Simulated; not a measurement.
**Phases of BP at 63 GPa**

Structure types of BP are relaxed in primitive cells with their symmetry kept at 63 GPa, on PAW files; LAPW relaxes the small cells further and takes the PAW cell for the others (marked *). The enthalpy is E + pV at zero temperature, without zero-point motion. Only the types listed were tried, and differences under about 5 meV/atom are mesh noise. The real phase may be another.

Computed with an electronic-structure code; functional PBE, scalar-relativistic. Settings: Fermi–Dirac smearing of 0.1 eV, no spin polarisation. Methods: LAPW: all electrons, basis error target 0.5 meV/atom; PAW: frozen-core files, cutoff 420 eV.

k meshes: rocksalt 17×17×17, CsCl 15×15×15, zincblende 16×16×16, wurtzite 12×12×7, NiAs 13×13×7.

Task: Which type is lowest in enthalpy, and by how much?

Result: zincblende, 12 meV/atom below wurtzite. The whole table:

```
start type            ends as          a, b, c (Å)  V (Å³/atom)  H − H(lowest), LAPW (meV/atom)  same, PAW
  rocksalt    rocksalt, Fm-3m  3.978, 3.978, 3.978         7.87                           487.4      483.3
      CsCl        CsCl, Pm-3m  2.479, 2.479, 2.479         7.62                          1184.1     1178.9
zincblende  zincblende, F-43m  4.190, 4.190, 4.190         9.19                             0.0        0.0
 wurtzite*   wurtzite, P6_3mc  2.943, 2.943, 4.905         9.20                            12.0       11.9
     NiAs*     NiAs, P6_3/mmc  2.782, 2.782, 4.805         8.05                           695.4      691.6
```

Timing: 10 timed runs behind this (inputs of 2 to 4 atoms) took 4.7 to 35 s of wall time each (median 18 s), on one thread of Intel Xeon Platinum 8488C (Sapphire Rapids). Launch command: `dft run input.yaml --threads 1 --pin off --max-ram 3584MiB --backend cpu --events-out ev --progress --plain --runs-dir out`. The hosts were shared with other jobs. The program was a development build.
